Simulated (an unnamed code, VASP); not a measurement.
**Two plane-wave programs on TiAl (an interface model)**

INCAR

```
SYSTEM = TiAl
ALGO = Fast
DIPOL = 0.5 0.5 0.497
EDIFF = 1E-7
EDIFFG = -0.02
ENCUT = 520
GGA = PS
IBRION = 2
IDIPOL = 3
ISIF = 2
ISMEAR = 1
LASPH = .True.
LCHARG = .False.
LDIPOL = .True.
LREAL = .False.
LWAVE = .False.
NELM = 100
NSW = 90
PREC = Accurate
SIGMA = 0.1
```

File KPOINTS:

```
k-points
0
Gamma
  15 15 1
  0 0 0
```

Contents of POSCAR:

```
TiAl
1.0
    2.8980720095      0.0000000000      0.0000000000
   -1.4490360048      2.5098039822      0.0000000000
    0.0000000000      0.0000000000     28.4342552129
Ti Al
4 4
Selective dynamics
Direct
    0.3333333333      0.6666666667      0.2110130881  F F F
    0.6666666667      0.3333333333      0.2858267223  T T T
    0.3333333333      0.6666666667      0.3686035947  T T T
    0.6666666667      0.3333333333      0.4457443004  T T T
    0.6666666667      0.3333333333      0.5426800289  T T T
    0.3333333333      0.6666666667      0.6252122801  T T T
    0.0000000000      1.0000000000      0.7084240165  T T T
    0.6666666667      0.3333333333      0.7917215192  T T T
```

Input for the unnamed code:

```yaml
crystal:
  lattice:
    - [2.8980720095, 0.0, 0.0]
    - [-1.4490360048, 2.5098039822, 0.0]
    - [0.0, 0.0, 28.4342552129]
  atoms:
    - { symbol: Ti, position: [0.3333333333, 0.6666666667, 0.2110130881] }
    - { symbol: Ti, position: [0.6666666667, 0.3333333333, 0.2858267223] }
    - { symbol: Ti, position: [0.3333333333, 0.6666666667, 0.3686035947] }
    - { symbol: Ti, position: [0.6666666667, 0.3333333333, 0.4457443004] }
    - { symbol: Al, position: [0.6666666667, 0.3333333333, 0.5426800289] }
    - { symbol: Al, position: [0.3333333333, 0.6666666667, 0.6252122801] }
    - { symbol: Al, position: [0.0, 1.0, 0.7084240165] }
    - { symbol: Al, position: [0.6666666667, 0.3333333333, 0.7917215192] }
basis:
  ecutwfc: 420
kpoints:
  mp_grid: { grid: [15, 15, 1] }
hamiltonian:
  xc: pbesol
  pseudopotentials: { kind: paw, paw: { folder: soft_1 } }
scf:
  occupations: { method: methfessel_paxton, width: 0.1 }
  n_extra_bands: 8
  max_iter: 160
output:
  forces: true
  eigenvalues: true
  write_density: true
  write_potential: true
  elf: true
  volumetric_format: npy
relax:
  adjacent_minimum: "off"
  f_tol: 0.02
  max_steps: 70
  constraints: [{ sites: [0] }]
efield:
  axis: 3
  dipole_correction: true
```

Alike in both runs: task relaxation of the atoms; functional PBEsol; k mesh 15 × 15 × 1; occupations methfessel-paxton of order 1, width 0.1 eV; no spin polarisation.

|  | VASP | unnamed code |
| --- | --- | --- |
| version | VASP 6.6.1 | unnamed code |
| potentials or method | VASP PAW PBE potentials, release 64 (Ti_sv, Al) | scalar-relativistic, plane waves, PAW |
| plane-wave cutoff (eV) | 520 | 420 |
| valence electrons in the cell | 60 | 60 |

```tsv
	VASP	unnamed code	unnamed code less VASP
gap on the k mesh at the Fermi level, each at its own relaxed structure (eV)	none	none	-
energy change over the relaxation (meV/atom)	-1	-1	-0.2
```

A gap of «none» marks a metal or a gap that the smearing closes. The unnamed code warned: «pseudo_functional_mismatch».

How long it took:

- unnamed code: 18 s of wall time on 2 threads of an AMD EPYC 9R45 (Zen 5), started by `dft run input.yaml --threads 2 --pin off --max-ram 5120MiB --backend cpu --events-out ev --progress --plain --runs-dir out`.

Each run was timed once on a shared host, so it is rough. The unnamed code's time covers its whole relaxation, of 3 steps. The unnamed code was a development build. These times show the scale of the cost.
